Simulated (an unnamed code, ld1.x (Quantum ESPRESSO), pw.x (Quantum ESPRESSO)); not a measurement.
# Equation-of-state test of one ultrasoft potential (N (Z = 7))

nitrogen (N), ultrasoft, made with ld1.x (Quantum ESPRESSO) 7.5 (PBEsol, scalar-relativistic). Core [He], reference 2s2 2p3. Waves: 2s (bound): rcut 0.60, rcutus 0.75 bohr; 2s channel at 3.6 Ry: rcut 0.60, rcutus 0.75 bohr; 2p (bound): rcut 1.90, rcutus 2.15 bohr; 2p channel at -0.1 Ry: rcut 1.90, rcutus 2.15 bohr. Local part: all-electron potential smoothed inside 1.85 bohr (lloc = -1). Core correction: a·sin(br)/r model core inside 0.75 bohr. Augmentation charge: PSQ, inside the norm-conserving radii.

Atomic tests: cutoffs needed: 60 Ry and 80 Ry (the cutoffs (Ry, on a coarse ladder) from which the occupation-weighted sum of valence levels, in a spherical-Bessel basis at the reference potential, stays within 10 and 1 mRy of its value at 400 Ry); ghost test: no extra level below or beside the all-electron valence levels (s, p, d, f tested) (spherical-Bessel basis up to 400 Ry, 20 bohr box); largest excitation error: -3749 meV (all-electron minus pseudo) for 2s1 2p0, out of 7 test configurations.

Crystal test: diamond N in pw.x 7.5, no spin, 11³ k-points, Fermi–Dirac smearing 0.01 Ry, cutoffs 100/800 Ry. The lattice is a test structure that the element need not adopt, and mesh and smearing are coarse. Spin polarisation is left out.

pw.x input:

```
&control
  calculation='scf', prefix='x', pseudo_dir='./', outdir='./tmp', tstress=.true., disk_io='low'
/
&system
  ibrav=0, nat=2, ntyp=1, ecutwfc=100, ecutrho=800, nbnd=12,
  occupations='smearing', smearing='fd', degauss=0.01
/
&electrons
  conv_thr=1e-09, mixing_beta=0.4, electron_maxstep=70
/
ATOMIC_SPECIES
N 1.0 N.UPF
CELL_PARAMETERS angstrom
  0.00000000 2.06752768 2.06752768
  2.06752768 0.00000000 2.06752768
  2.06752768 2.06752768 0.00000000
ATOMIC_POSITIONS crystal
N 0.0000 0.0000 0.0000
N 0.2500 0.2500 0.2500
K_POINTS automatic
11 11 11 0 0 0
```

```bash
pw.x < N.scf.in > N.scf.out
```

Problem. How does the run end?

Solution. It converges; the pressure is 63.16 GPa against -1.12 GPa from all-electron LAPW. The largest radius (2.15 bohr) exceeds half the bond length (1.69 bohr), so the spheres overlap, which is one possible source of error among others. This is a poor potential for the solid. The log shows:

```
     scf convergence threshold =      1.0E-09
     Exchange-correlation= PBESOL
     number of k points=    56  Fermi-Dirac smearing, width (Ry)=  0.0100
     iteration #  1     ecut=   100.00 Ry     beta= 0.40
     total energy              =     -40.19086426 Ry
     estimated scf accuracy    <       0.22533928 Ry
     iteration #  2     ecut=   100.00 Ry     beta= 0.40
     total energy              =     -40.18869859 Ry
     estimated scf accuracy    <       0.03230442 Ry
     iteration #  3     ecut=   100.00 Ry     beta= 0.40
     total energy              =     -40.19329324 Ry
     estimated scf accuracy    <       0.00065188 Ry
     iteration #  4     ecut=   100.00 Ry     beta= 0.40
     total energy              =     -40.19329623 Ry
     estimated scf accuracy    <       0.00013189 Ry
     iteration #  5     ecut=   100.00 Ry     beta= 0.40
     total energy              =     -40.19330406 Ry
     estimated scf accuracy    <       0.00000043 Ry
     iteration #  6     ecut=   100.00 Ry     beta= 0.40
     total energy              =     -40.19330361 Ry
     estimated scf accuracy    <       0.00000223 Ry
     iteration #  7     ecut=   100.00 Ry     beta= 0.40
     total energy              =     -40.19330379 Ry
     estimated scf accuracy    <          4.4E-09 Ry
     iteration #  8     ecut=   100.00 Ry     beta= 0.40
     total energy              =     -40.19330379 Ry
     estimated scf accuracy    <          1.9E-09 Ry
     iteration #  9     ecut=   100.00 Ry     beta= 0.40
     the Fermi energy is     8.2183 ev
!    total energy              =     -40.19330379 Ry
     estimated scf accuracy    <          5.9E-10 Ry
     smearing contrib. (-TS)   =      -0.00363181 Ry
     The total energy is F=E-TS. E is the sum of the following terms:
     one-electron contribution =      -3.67075425 Ry
     hartree contribution      =       8.13892915 Ry
     xc contribution           =     -10.18949619 Ry
     ewald contribution        =     -34.46835068 Ry
     convergence has been achieved in   9 iterations
          total   stress  (Ry/bohr**3)                   (kbar)     P=      631.60
```

Timing: one of the runs behind this needed 2.8 s of wall time on one thread of Intel Xeon Platinum 8488C. The machine was shared with other jobs.
